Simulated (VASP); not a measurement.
# W4C3 in VASP: further runs, part 2 of 2

VASP 6.6.1. Earlier steps stand in the parts before.

## 4. Work function, PBE

Contents of INCAR:

```
ALGO = Fast
EDIFF = 1E-7
ENCUT = 520
GGA = PE
ISIF = 2
ISMEAR = 1
KPAR = 2
LASPH = T
LCHARG = T
LREAL = F
LVACPOTAV = T
LVHAR = T
LWAVE = F
NELM = 80
PREC = Accurate
SIGMA = 0.1
```

Contents of KPOINTS:

```
k-points
0
Gamma
  13 13 1
```

Contents of POSCAR:

```
W4C3                                    
1.0
    1.4613884900      2.5311991400      0.0000000000
   -2.9227769700      0.0000000000      0.0000000000
    0.0000000000      0.0000000000     30.6490871400
  W               C             
     4     3
Selective dynamics
Direct
     0.0000000000000000    0.0000000000000000    0.3604088700000005   F   F   F
     0.0000000000000000    0.0000000000000000    0.4518738583280722   T   T   T
     0.0000000000000000    0.0000000000000000    0.5450245708877912   T   T   T
     0.0000000000000000    0.0000000000000000    0.6364479726918961   T   T   T
     0.6666669999999968    0.3333330000000032    0.4047687150130520   T   T   T
     0.6666669999999968    0.3333330000000032    0.4984572314973043   T   T   T
     0.6666669999999968    0.3333330000000032    0.5921289749946580   T   T   T
```

Potentials or basis: VASP PAW PBE potentials, release 64 (W_sv, C).

Started as:

```bash
cat potpaw_PBE.64/W_sv/POTCAR potpaw_PBE.64/C/POTCAR > POTCAR
mpirun -np 2 vasp_std > vasp.out
```

OUTCAR:

```text
EDIFF = 1E-7
   ENCUT = 520
   GGA = PE
   ISIF = 2
   ISMEAR = 1
   LASPH = T
   LREAL = F
   NELM = 80
   PREC = Accurate

 ion  position               nearest neighbor table
   1  0.000  0.000  0.360-   5 2.17   5 2.17   5 2.17   2 2.80
   2  0.000  0.000  0.452-   6 2.21   6 2.21   6 2.21   5 2.22   5 2.22   5 2.22   1 2.80   3 2.85

   3  0.000  0.000  0.545-   6 2.21   6 2.21   6 2.21   7 2.22   7 2.22   7 2.22   4 2.80   2 2.85

   4  0.000  0.000  0.636-   7 2.17   7 2.17   7 2.17   3 2.80
   5  0.667  0.333  0.405-   1 2.17   1 2.17   1 2.17   2 2.22   2 2.22   2 2.22
   6  0.667  0.333  0.498-   3 2.21   3 2.21   3 2.21   2 2.21   2 2.21   2 2.21
   7  0.667  0.333  0.592-   4 2.17   4 2.17   4 2.17   3 2.22   3 2.22   3 2.22

  LATTYP: Found a hexagonal cell.
 ALAT       =     2.9227770023
 C/A-ratio  =    10.4862899620

  Lattice vectors:

 A1 = (   1.4613884900,   2.5311991400,   0.0000000000)
 A2 = (  -2.9227769700,   0.0000000000,   0.0000000000)
 A3 = (   0.0000000000,   0.0000000000,  30.6490871400)

Analysis of symmetry for initial positions (statically):
=====================================================================
 Subroutine PRICEL returns:
 Original cell was already a primitive cell.

 Routine SETGRP: Setting up the symmetry group for a
 hexagonal supercell.

 Subroutine GETGRP returns: Found  6 space group operations
 (whereof  6 operations were pure point group operations)
 out of a pool of 24 trial point group operations.

The static configuration has the point symmetry C_3v.

Analysis of symmetry for dynamics (positions and initial velocities):
=====================================================================
 Subroutine PRICEL returns:
 Original cell was already a primitive cell.

 Routine SETGRP: Setting up the symmetry group for a
 hexagonal supercell.

 Subroutine GETGRP returns: Found  6 space group operations
 (whereof  6 operations were pure point group operations)
[... 146 lines left out ...]
   LORBIT       =      0    0 simple, 1 ext, 2 COOP (PROOUT), +10 PAW based schemes
   GGA     = PE    functional components
   LHFCALC =     F    Hartree Fock is set to
   AEXX    =    0.0000 exact exchange contribution
   IVDW    =     0    specifies the selected vdW correction
   LEPSILON=     F    determine dielectric tensor
   LRPA    =     F    only Hartree local field effects (RPA)
 non-spin polarized calculation
 RMM-DIIS sequential band-by-band and
 Methfessel and Paxton  Order N= 1 SIGMA  =   0.10
  energy-cutoff  :      520.00
  volume of cell :      226.75
 maximum number of plane-waves:      6215
 NGX is ok and might be reduce to    24
   NGX = 11   NGY = 11   NGZ =113

 number of electron      68.0000005 magnetization

 Free energy of the ion-electron system (eV)
  ---------------------------------------------------
  ext. energy  EPLUGINS =         0.00000000
  ---------------------------------------------------
  free energy    TOTEN  =       -77.22942170 eV

  energy without entropy =      -77.23032121  energy(sigma->0) =      -77.22972153

 E-fermi :   0.8052     XC(G=0):  -5.5016

 val. band max:        0.7627879345   @ k =   0.1538   0.0000   0.0000
 cond. band min:       0.8695932413   @ k =   0.0769   0.0769   0.0000
 fundamental gap:      0.1068053069
 Fermi energy:         0.8051584173

 k-point     1 :       0.0000    0.0000    0.0000
  band No.  band energies     occupation
      1     -73.6077      2.00000
      2     -73.5890      2.00000
      3     -73.3796      2.00000
      4     -73.3778      2.00000
      5     -38.2551      2.00000
      6     -38.0254      2.00000
[... 892 lines left out ...]
     39       3.5131      0.00000
     40       4.4690      0.00000

------------------------ aborting loop because EDIFF is reached ----------------------------------------

  FORCE on cell =-STRESS in cart. coord.  units (eV):
  Direction    XX          YY          ZZ          XY          YZ          ZX
  --------------------------------------------------------------------------------------
  -------------------------------------------------------------------------------------
  Total       -5.2218348     -5.2218350     -0.1078311     -0.0000000      0.0000000     -0.0000000
  in kB      -36.8972653    -36.8972663     -0.7619299     -0.0000001      0.0000000     -0.0000000
  external PRESSURE =     -24.8521538 kB  Pullay stress =       0.0000000 kB

 VOLUME and BASIS-vectors are now :
 -----------------------------------------------------------------------------
  energy-cutoff  :      520.00
  volume of cell :      226.75
      direct lattice vectors                 reciprocal lattice vectors
     1.461388490  2.531199140  0.000000000     0.000000000  0.395069666  0.000000000
    -2.922776970  0.000000000  0.000000000    -0.342140372  0.197534834  0.000000000
     0.000000000  0.000000000 30.649087140     0.000000000  0.000000000  0.032627399

 POSITION                                       TOTAL-FORCE (eV/Angst)
 -----------------------------------------------------------------------------------
      0.00000      0.00000     11.04620         0.000000     -0.000000      0.016615
      0.00000      0.00000     13.84952        -0.000000     -0.000000      0.009900
      0.00000      0.00000     16.70451        -0.000000     -0.000000     -0.018890
      0.00000      0.00000     19.50655        -0.000000     -0.000000      0.009969
      0.00000      1.68747     12.40579         0.000000     -0.000000     -0.008408
      0.00000      1.68747     15.27726         0.000000      0.000000     -0.005267
      0.00000      1.68747     18.14821         0.000000     -0.000000     -0.003919
 -----------------------------------------------------------------------------------
    total drift:                               -0.000985     -0.000569      0.000154

  FREE ENERGIE OF THE ION-ELECTRON SYSTEM (eV)
  ---------------------------------------------------
  free  energy   TOTEN  =       -77.2294216964 eV

  energy  without entropy=      -77.2303212057  energy(sigma->0) =      -77.22972153
```

OSZICAR:

```text
N       E                     dE             d eps       ncg     rms          rms(c)
DAV:   1     0.796029119180E+03    0.79603E+03   -0.41365E+04  2008   0.161E+03
DAV:   2    -0.434359176712E+02   -0.83947E+03   -0.82442E+03  1992   0.481E+02
DAV:   3    -0.860955994475E+02   -0.42660E+02   -0.42018E+02  2096   0.109E+02
DAV:   4    -0.878484319382E+02   -0.17528E+01   -0.17438E+01  2144   0.212E+01
[... 19 lines left out ...]
RMM:  24    -0.772294201458E+02   -0.17200E-05   -0.14103E-07  1066   0.680E-04    0.170E-04
RMM:  25    -0.772294212732E+02   -0.11275E-05   -0.75837E-08   907   0.563E-04    0.567E-05
RMM:  26    -0.772294215099E+02   -0.23666E-06   -0.29672E-08   611   0.409E-04    0.406E-05
RMM:  27    -0.772294216708E+02   -0.16093E-06   -0.13911E-08   526   0.371E-04    0.182E-05
RMM:  28    -0.772294216964E+02   -0.25604E-07   -0.60365E-09   498   0.352E-04
   1 F= -.77229422E+02 E0= -.77229722E+02  d E =0.899509E-03
```

stdout:

```text
POSCAR found type information on POSCAR W C
 POSCAR found :  2 types and       7 ions
 scaLAPACK will be used
 LDA part: xc-table for (Slater+PW92), standard interpolation
 POSCAR, INCAR and KPOINTS ok, starting setup
 FFT: planning ... GRIDC
 FFT: planning ... GRID_SOFT
 FFT: planning ... GRID
 WAVECAR not read
 entering main loop
```

Wall time 2.4 min (2 MPI ranks of Intel Xeon 6975P-C (Granite Rapids), shared host); peak memory 0.45 GiB.

What came out:

```yaml
Free_energy: -77.2294 eV
Largest_force: 0.019 eV/Å
Band_gap_on_the_k_mesh: none (metal or under the smearing width)
```

Forces on the atoms (eV/Å):
```
W    0.000  0.000  0.017
W    0.000  0.000  0.010
W    0.000  0.000 -0.019
W    0.000  0.000  0.010
C    0.000  0.000 -0.008
C    0.000  0.000 -0.005
C    0.000  0.000 -0.004
```

Spin-orbit coupling is left out, which matters for the levels of W.

## 5. The runs side by side

| k mesh | dipole correction | mesh quality | gap on the mesh (eV) | largest force (eV/Å) | work function (eV) |
| --- | --- | --- | --- | --- | --- |
| 20 × 20 × 1 | yes | not flagged | none | 0.02 | 4.94 |
| 4 × 4 × 1 | yes | coarse | none | 0.16 | 4.45 |
| 13 × 13 × 1 | no | not flagged | none | 0.02 | - |

Alike in all rows: task work function; level PBE; potentials or basis VASP PAW PBE potentials, release 64 (W_sv, C); no spin polarisation; cell as given; cutoff (eV) 520; smearing methfessel-paxton 0.1 eV.

Caveats: some runs use coarse meshes.

Absolute energies hang on the potentials; compare differences alone.
